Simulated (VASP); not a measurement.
# SnGe15 (F-43m) in VASP: a series of runs

One crystal, SnGe15, is run at these levels: PBEsol, HSE06; tasks: band structure.

All numbers are computed with VASP 6.6.1; they aren't measurements. Logs are shortened: lines on timing, memory, paths and dates and some standing lists are left out, and cuts for length are marked.

## (1) The crystal as given

Symmetry: F-43m, No. 216, cubic system. The conventional cell has a = 11.467 Å, b = 11.467 Å, c = 11.467 Å, α = 90.00°, β = 90.00°, γ = 90.00°. Around Sn (site symmetry -43m) lie 4 Ge at 2.57 Å. Ge (site symmetry 2mm) is surrounded by 4 Ge at 2.45 to 2.49 Å. Ge (site symmetry -43m) is surrounded by 4 Ge at 2.48 Å. Around Ge (site symmetry 3m) lie 3 Ge at 2.45 Å and 1 Sn at 2.57 Å. Around Ge (site symmetry 3m) lie 4 Ge at 2.48 to 2.49 Å.

The cell was built by a generator and needn't be a form met in nature.

## (2) Band structure, PBEsol

Contents of INCAR:

```
SYSTEM = SnGe15
ALGO = Normal ; EDIFF = 1E-6
ENCUT = 520 ; GGA = PS
ICORELEVEL = 1 ; ISIF = 2
ISMEAR = 0 ; KPAR = 4
LASPH = .True. ; LCHARG = .False.
LREAL = .False. ; LWAVE = .False.
NBANDS = 126 ; NELM = 80
PREC = Accurate ; SIGMA = 0.03
```

Contents of KPOINTS:

```
k-points
0
Gamma
  6 6 6
  0 0 0
```

Contents of POSCAR:

```
SnGe15                                  
1.0
   -0.0000000000      5.7334504599     -5.7334504599
    5.7334504599      5.7334504599      0.0000000000
    5.7334504599     -0.0000000000     -5.7334504599
  Sn              Ge            
     1    15
Direct
     0.5000000000000000    1.0000000000000000    0.5000000000000000
     0.4997644828334730    0.5002355171665270    0.4997644828334730
     0.0002355171665270    0.9997644828334730    0.4997644828334730
     0.0002355171665270    0.5002355171665270    0.4997644828334730
     0.4997644828334730    0.9997644828334730    0.0002355171665270
     0.4997644828334730    0.5002355171665270    0.0002355171665270
     0.0002355171665270    0.9997644828334730    0.0002355171665270
     0.0000000000000000    0.5000000000000000    1.0000000000000000
     0.3705408536655604    0.3883774390033188    0.3705408536655604
     0.3705408536655604    0.8705408536655603    0.3705408536655604
     0.8751720706634696    0.3751720706634696    0.3744837880095983
     0.8883774390033260    0.8705408536655603    0.3705408536655604
     0.3744837880095983    0.3751720706634696    0.8751720706634696
     0.3705408536655604    0.8705408536655603    0.8883774390033260
     0.8751720706634696    0.3751720706634696    0.8751720706634696
     0.8751720706634696    0.8744837880095983    0.8751720706634696
```

Contents of KPOINTS_OPT:

```
explicit points
6
Reciprocal
 0.0000000000  0.0000000000  0.0000000000 1
 0.3750000000  0.3750000000  0.7500000000 1
 0.5000000000  0.5000000000  0.5000000000 1
 0.6250000000  0.2500000000  0.6250000000 1
 0.5000000000  0.2500000000  0.7500000000 1
 0.5000000000  0.0000000000  0.5000000000 1
```

Potentials or basis: VASP PAW PBE potentials, release 64 (Sn_d, Ge_d).

The run is started by

```console
> cat potpaw_PBE.64/Sn_d/POTCAR potpaw_PBE.64/Ge_d/POTCAR > POTCAR
> mpirun -np 4 vasp_std > vasp.out
```

OUTCAR:

```text
SYSTEM = SnGe15
   EDIFF = 1E-6
   ENCUT = 520
   GGA = PS
   ISIF = 2
   ISMEAR = 0
   LASPH = .True.
   LREAL = .False.
   NELM = 80
   PREC = Accurate

 ion  position               nearest neighbor table
   1  0.500  0.000  0.500-   9 2.57  10 2.57  12 2.57  14 2.57
   2  0.500  0.500  0.500-   9 2.45  10 2.45  11 2.49  13 2.49
   3  0.000  1.000  0.500-  12 2.45  10 2.45  11 2.49  16 2.49
   4  0.000  0.500  0.500-   9 2.45  12 2.45  15 2.49  11 2.49
   5  0.500  1.000  0.000-  14 2.45  10 2.45  13 2.49  16 2.49
   6  0.500  0.500  0.000-   9 2.45  14 2.45  15 2.49  13 2.49
[... 8 lines left out ...]
  15  0.875  0.375  0.875-   8 2.48   6 2.49   4 2.49   7 2.49
  16  0.875  0.874  0.875-   8 2.48   5 2.49   3 2.49   7 2.49

  LATTYP: Found a face centered cubic cell.
 ALAT       =    11.4669009198

  Lattice vectors:

 A1 = (   0.0000000000,   5.7334504599,  -5.7334504599)
 A2 = (   5.7334504599,   5.7334504599,   0.0000000000)
 A3 = (   5.7334504599,   0.0000000000,  -5.7334504599)

Analysis of symmetry for initial positions (statically):
=====================================================================
 Subroutine PRICEL returns:
 Original cell was already a primitive cell.

 Routine SETGRP: Setting up the symmetry group for a
 face centered cubic supercell.

 Subroutine GETGRP returns: Found 24 space group operations
 (whereof  4 operations were pure point group operations)
 out of a pool of 48 trial point group operations.

The static configuration has the point symmetry C_2v.
 The point group associated with its full space group is T_d .

Analysis of symmetry for dynamics (positions and initial velocities):
=====================================================================
 Subroutine PRICEL returns:
 Original cell was already a primitive cell.

 Routine SETGRP: Setting up the symmetry group for a
 face centered cubic supercell.

 Subroutine GETGRP returns: Found 24 space group operations
 (whereof  4 operations were pure point group operations)
 out of a pool of 48 trial point group operations.

The dynamic configuration has the point symmetry C_2v.
 The point group associated with its full space group is T_d .

 Subroutine INISYM returns: Found 24 space group operations
 (whereof  4 operations are pure point group operations),
 and found     1 'primitive' translations

----------------------------------------------------------------------------------------

                                     Primitive cell

  volume of cell :     376.9452

  direct lattice vectors                    reciprocal lattice vectors
     0.000000000  5.733450460 -5.733450460    -0.087207521  0.087207521 -0.087207521
     5.733450460  5.733450460  0.000000000     0.087207521  0.087207521  0.087207521
     5.733450460  0.000000000 -5.733450460     0.087207521 -0.087207521 -0.087207521

  length of vectors
     8.108323400  8.108323400  8.108323400     0.151047857  0.151047857  0.151047857

  position of ions in fractional coordinates (direct lattice)
     0.500000000  0.000000000  0.500000000
     0.499764483  0.500235517  0.499764483
     0.000235517  0.999764483  0.499764483
     0.000235517  0.500235517  0.499764483
     0.499764483  0.999764483  0.000235517
     0.499764483  0.500235517  0.000235517
[... 8 lines left out ...]
     0.875172071  0.375172071  0.875172071
     0.875172071  0.874483788  0.875172071

  ion indices of the primitive-cell ions
   primitive index   ion index
                 1           1
                 2           2
                 3           3
                 4           4
                 5           5
                 6           6
[... 8 lines left out ...]
                15          15
                16          16

----------------------------------------------------------------------------------------

 KPOINTS: k-points

Automatic generation of k-mesh.
 Grid dimensions read from file:
 generate k-points for:    6    6    6

 Generating k-lattice:

  Cartesian coordinates                     Fractional coordinates (reciprocal lattice)
    -0.014534587  0.014534587 -0.014534587     0.166666667  0.000000000  0.000000000
     0.014534587  0.014534587  0.014534587     0.000000000  0.166666667  0.000000000
     0.014534587 -0.014534587 -0.014534587     0.000000000  0.000000000  0.166666667

  Length of vectors
     0.025174643  0.025174643  0.025174643

  Shift w.r.t. Gamma in fractional coordinates (k-lattice)
     0.000000000  0.000000000  0.000000000

 Subroutine IBZKPT returns following result:
 ===========================================

 Found     16 irreducible k-points:

 Following reciprocal coordinates:
            Coordinates               Weight
  0.000000  0.000000  0.000000      1.000000
  0.166667  0.000000  0.000000      8.000000
  0.333333  0.000000  0.000000      8.000000
  0.500000  0.000000  0.000000      4.000000
  0.166667  0.166667  0.000000      6.000000
  0.333333  0.166667  0.000000     24.000000
[... 8 lines left out ...]
 -0.333333  0.333333  0.166667     24.000000
 -0.333333  0.500000  0.166667     12.000000
   k-points           NKPTS =     16   k-points in BZ     NKDIM =     16   number of bands    NBANDS=    126
   number of dos      NEDOS =    301   number of ions     NIONS =     16
   total plane-waves  NPLWV = 216000
   dimension x,y,z NGX =    60 NGY =   60 NGZ =   60
   dimension x,y,z NGXF=   120 NGYF=  120 NGZF=  120
   ions per type =               1  15
   NGX,Y,Z   is equivalent  to a cutoff of  12.30, 12.30, 12.30 a.u.
   NGXF,Y,Z  is equivalent  to a cutoff of  24.60, 24.60, 24.60 a.u.
 SYSTEM =  SnGe15
   PREC   = accura    normal or accurate (medium, high low for compatibility)
   ISTART =      0    job   : 0-new  1-cont  2-samecut
   ICHARG =      2    charge: 1-file 2-atom 10-const
   ISPIN  =      1    spin polarized calculation?
   LNONCOLLINEAR =      F non collinear calculations
   LSORBIT =      F    spin-orbit coupling
   LASPH  =      T    aspherical Exc in radial PAW
   ENCUT  =  520.0 eV  38.22 Ry    6.18 a.u.  15.08 15.08 15.08*2*pi/ulx,y,z
   NELM   =     80;   NELMIN=  2; NELMDL= -5     # of ELM steps
   EDIFF  = 0.1E-05   stopping-criterion for ELM
   LREAL  =      F    real-space projection
   EDIFFG = 0.1E-04   stopping-criterion for IOM
   NSW    =      0    number of steps for IOM
   IBRION =     -1    ionic relax: 0-MD 1-quasi-New 2-CG
   NFREE  =      0    steps in history (QN), initial steepest desc. (CG)
   ISIF   =      2    stress and relaxation
   ISYM   =      2    0-nonsym 1-usesym 2-fastsym
   POTIM  = 0.5000    time-step for ionic-motion
   TEBEG  =    0.0;   TEEND  =   0.0 temperature during run
   PSTRESS=    0.0 pullay stress
   NELECT =     224.0000    total number of electrons
   NUPDOWN=      -1.0000    fix difference up-down
   EMIN   =  10.00;   EMAX   =-10.00  energy-range for DOS
   EFERMI =   0.00;   METHOD = LEGACY
   ISMEAR =     0;   SIGMA  =   0.03  broadening in eV -4-tet -1-fermi 0-gaus
   EFERMI_NEDOS =   21; number of points for ismear=-14 and -15
   IALGO  =     38    algorithm
   IMIX   =      4    mixing-type and parameters
     AMIX     =   0.40;   BMIX     =  1.00
     AMIX_MAG =   1.60;   BMIX_MAG =  1.00
  volume/ion in A,a.u.               =      23.56       158.98
  Fermi-wavevector in a.u.,A,eV,Ry     =   1.376358  2.600940 25.774354  1.894362
  Thomas-Fermi vector in A             =   2.501610
   LORBIT       =      0    0 simple, 1 ext, 2 COOP (PROOUT), +10 PAW based schemes
   GGA     = PS    functional components
   LHFCALC =     F    Hartree Fock is set to
   AEXX    =    0.0000 exact exchange contribution
   IVDW    =     0    specifies the selected vdW correction
   LEPSILON=     F    determine dielectric tensor
   LRPA    =     F    only Hartree local field effects (RPA)
 non-spin polarized calculation
 Gauss-broadening in eV      SIGMA  =   0.03
  energy-cutoff  :      520.00
  volume of cell :      376.95
 maximum number of plane-waves:     10193
   NGX = 31   NGY = 31   NGZ = 31

 number of electron     223.9999927 magnetization

 Free energy of the ion-electron system (eV)
  ---------------------------------------------------
  ext. energy  EPLUGINS =         0.00000000
  ---------------------------------------------------
  free energy    TOTEN  =       -77.97753794 eV

  energy without entropy =      -77.97731815  energy(sigma->0) =      -77.97742804

 the core state eigenenergies are
   1-  1s -28997.8153  2s  -4369.3588  2p  -3920.9749  3s   -835.5744  3p   -689.1218
       3d   -463.8400  4s   -124.4535  4p    -80.2265
   2-  1s -10950.3469  2s  -1362.1544  2p  -1189.0189  3s   -158.9993  3p   -106.1262

   3-  1s -10950.3469  2s  -1362.1544  2p  -1189.0189  3s   -158.9993  3p   -106.1262

   4-  1s -10950.3469  2s  -1362.1544  2p  -1189.0189  3s   -158.9993  3p   -106.1262

   5-  1s -10950.3469  2s  -1362.1544  2p  -1189.0189  3s   -158.9993  3p   -106.1262

   6-  1s -10950.3469  2s  -1362.1544  2p  -1189.0189  3s   -158.9993  3p   -106.1262

   7-  1s -10950.3469  2s  -1362.1544  2p  -1189.0189  3s   -158.9993  3p   -106.1262
[... 13 lines left out ...]
  14-  1s -10950.1950  2s  -1362.0207  2p  -1188.8832  3s   -158.8654  3p   -105.9924

  15-  1s -10950.3964  2s  -1362.1983  2p  -1189.0636  3s   -159.0386  3p   -106.1653

  16-  1s -10950.3964  2s  -1362.1983  2p  -1189.0636  3s   -159.0386  3p   -106.1653

 E-fermi :   4.7870     XC(G=0):  -9.9995

 val. band max:        4.7777081261   @ k =   0.0000   0.0000   0.0000
 cond. band min:       4.8808612533   @ k =   0.0000   0.0000   0.0000
 fundamental gap:      0.1031531272
 Fermi energy:         4.7870129444

 k-point     1 :       0.0000    0.0000    0.0000
  band No.  band energies     occupation
      1     -19.9945      2.00000
      2     -19.9945      2.00000
      3     -19.9945      2.00000
      4     -19.9861      2.00000
      5     -19.9861      2.00000
      6     -19.9861      2.00000
[... 2021 lines left out ...]
    123       8.0482      0.00000
    124       8.0552      0.00000
 [bands above 124 left out]

------------------------ aborting loop because EDIFF is reached ----------------------------------------

  FORCE on cell =-STRESS in cart. coord.  units (eV):
  Direction    XX          YY          ZZ          XY          YZ          ZX
  --------------------------------------------------------------------------------------
  -------------------------------------------------------------------------------------
  Total       -0.1125815     -0.1125815     -0.1125815      0.0000000      0.0000000      0.0000000
  in kB       -0.4785194     -0.4785194     -0.4785194      0.0000000      0.0000000      0.0000000
  external PRESSURE =      -0.4785194 kB  Pullay stress =       0.0000000 kB

 VOLUME and BASIS-vectors are now :
 -----------------------------------------------------------------------------
  energy-cutoff  :      520.00
  volume of cell :      376.95
      direct lattice vectors                 reciprocal lattice vectors
     0.000000000  5.733450460 -5.733450460    -0.087207521  0.087207521 -0.087207521
     5.733450460  5.733450460  0.000000000     0.087207521  0.087207521  0.087207521
     5.733450460  0.000000000 -5.733450460     0.087207521 -0.087207521 -0.087207521

 POSITION                                       TOTAL-FORCE (eV/Angst)
 -----------------------------------------------------------------------------------
      2.86673      2.86673     -5.73345         0.000000     -0.000000      0.000000
      5.73345      5.73345     -5.73075         0.000000     -0.000000      0.002743
      8.59748      5.73345     -2.86673        -0.002743     -0.000000      0.000000
      5.73345      2.86943     -2.86673         0.000000      0.002743      0.000000
      5.73345      8.59748     -2.86673         0.000000     -0.002743      0.000000
      2.86943      5.73345     -2.86673         0.002743     -0.000000      0.000000
[... 8 lines left out ...]
      7.16879      7.16879    -10.03551        -0.000687     -0.000687      0.000687
     10.03157     10.03157    -10.03551         0.000687      0.000687      0.000687
 -----------------------------------------------------------------------------------
    total drift:                                0.000001     -0.000000     -0.000001

  FREE ENERGIE OF THE ION-ELECTRON SYSTEM (eV)
  ---------------------------------------------------
  free  energy   TOTEN  =       -77.9775379404 eV

  energy  without entropy=      -77.9773181481  energy(sigma->0) =      -77.97742804
```

Wall time 4.2 min (4 MPI ranks of Intel Xeon 6975P-C (Granite Rapids), shared host); peak memory 1.1 GiB.

Results:

```
Free energy             : -77.9775 eV
Pressure                : 0.0 GPa
Band gap along the path : none (metal or under the smearing width)
```

Forces in eV/Å, atoms in the order of the input:
```
Sn   0.000  0.000  0.000
Ge   0.000  0.000  0.003
Ge  -0.003  0.000  0.000
Ge   0.000  0.003  0.000
Ge   0.000 -0.003  0.000
Ge   0.003  0.000  0.000
Ge   0.000  0.000 -0.003
Ge   0.000  0.000  0.000
Ge   0.000  0.000  0.000
Ge   0.000  0.000  0.000
Ge   0.001 -0.001 -0.001
Ge   0.000  0.000  0.000
Ge  -0.001  0.001 -0.001
Ge   0.000  0.000  0.000
Ge  -0.001 -0.001  0.001
Ge   0.001  0.001  0.001
```

Core levels (eV, on the scale of the bands):
```csv
atom,levels
1 Sn,"1s -28997.8, 2s -4369.4, 2p -3921.0, 3s -835.6, 3p -689.1, 3d -463.8, 4s -124.5, 4p -80.2"
2 Ge,"1s -10950.3, 2s -1362.2, 2p -1189.0, 3s -159.0, 3p -106.1"
3 Ge,"1s -10950.3, 2s -1362.2, 2p -1189.0, 3s -159.0, 3p -106.1"
4 Ge,"1s -10950.3, 2s -1362.2, 2p -1189.0, 3s -159.0, 3p -106.1"
5 Ge,"1s -10950.3, 2s -1362.2, 2p -1189.0, 3s -159.0, 3p -106.1"
6 Ge,"1s -10950.3, 2s -1362.2, 2p -1189.0, 3s -159.0, 3p -106.1"
```

Caveat: the PAW data sets were made with another functional, which shifts forces and pressure a little; spin-orbit coupling is left out, which moves the levels of the heavy elements.

## (3) Band structure, HSE06

POSCAR is that of step 2.

Contents of INCAR.step1:

```
SYSTEM = SnGe15
PREC     = Accurate       ! precision mode
ENCUT    = 520            ! plane-wave cutoff, eV
EDIFF    = 1E-5           ! SCF threshold, eV
ISMEAR   = 0              ! smearing method
SIGMA    = 0.03           ! smearing width, eV
LREAL    = .False.        ! projectors in reciprocal space
LASPH    = .True.         ! aspherical terms in the spheres
NELM     = 80             ! most SCF steps
ALGO     = Normal         ! electronic algorithm
ISIF     = 2              ! what is computed and relaxed
LWAVE    = .True.         ! write WAVECAR
LCHARG   = .False.        ! write CHGCAR
NBANDS   = 126            ! bands
GGA      = PE             ! functional
```

Contents of INCAR.step2:

```
SYSTEM = SnGe15
PREC     = Accurate       ! precision mode
ENCUT    = 520            ! plane-wave cutoff, eV
EDIFF    = 1E-6           ! SCF threshold, eV
ISMEAR   = 0              ! smearing method
SIGMA    = 0.03           ! smearing width, eV
LREAL    = .False.        ! projectors in reciprocal space
LASPH    = .True.         ! aspherical terms in the spheres
NELM     = 80             ! most SCF steps
ALGO     = Normal         ! electronic algorithm
ISIF     = 2              ! what is computed and relaxed
LWAVE    = .False.        ! write WAVECAR
LCHARG   = .False.        ! write CHGCAR
GGA      = PE             ! functional
LHFCALC  = .True.         ! exact exchange
HFSCREEN = 0.2            ! screening, 1/A
PRECFOCK = Fast         
NBANDS   = 126            ! bands
ISTART   = 1
```

Contents of KPOINTS:

```
Automatic mesh
0
Gamma
  2 2 2
  0 0 0
```

KPOINTS_OPT is that of step 2.

Potentials or basis: VASP PAW PBE potentials, release 64 (Sn_d, Ge_d).

The run is started by

```console
> cat potpaw_PBE.64/Sn_d/POTCAR potpaw_PBE.64/Ge_d/POTCAR > POTCAR
> cp INCAR.step1 INCAR
> mpirun -np 4 vasp_std > vasp.out
> cp INCAR.step2 INCAR
> mpirun -np 4 vasp_std > vasp.out
```

Run time: 77 min. Hardware: 4 MPI ranks of Intel Xeon Platinum 8488C (Sapphire Rapids), shared host; peak memory 0.59 GiB.

Results (log left out):

* Free energy: -82.7879 eV
* Pressure: 0.4 GPa
* Largest force: 0.049 eV/Å
* Band gap on the k mesh: 0.42 eV, direct
* Band gap along the path: 0.42 eV, direct

Forces on the atoms (eV/Å):
```
Sn   0.000  0.000  0.000
Ge   0.000  0.000  0.049
Ge  -0.049  0.000  0.000
Ge   0.000  0.049  0.000
Ge   0.000 -0.049  0.000
Ge   0.049  0.000  0.000
Ge   0.000  0.000 -0.049
Ge   0.000  0.000  0.000
Ge  -0.027 -0.027 -0.027
Ge   0.027  0.027 -0.027
Ge   0.004 -0.004 -0.004
Ge   0.027 -0.027  0.027
Ge  -0.004  0.004 -0.004
Ge  -0.027  0.027  0.027
Ge  -0.004 -0.004  0.004
Ge   0.004  0.004  0.004
```

Levels at points of the mesh, in eV from the valence-band top:
| k point | band 110 | band 111 | band 112 | band 113 | band 114 | band 115 |
| --- | --- | --- | --- | --- | --- | --- |
| (0.00, 0.00, 0.00) | 0.00 | 0.00 | 0.00 | 0.42 | 0.64 | 0.64 |
| (0.50, 0.00, 0.00) | -1.06 | -0.79 | -0.79 | 1.07 | 1.33 | 1.85 |
| (0.50, 0.50, 0.00) | -1.65 | -1.43 | -1.43 | 1.53 | 1.56 | 2.45 |

Caveat: the k mesh is coarse (spacing up to 0.47 Å⁻¹), so the values aren't converged, least of all with exact exchange; the PAW data sets were made with another functional, which shifts forces and pressure a little; spin-orbit coupling is left out, which moves the levels of the heavy elements.
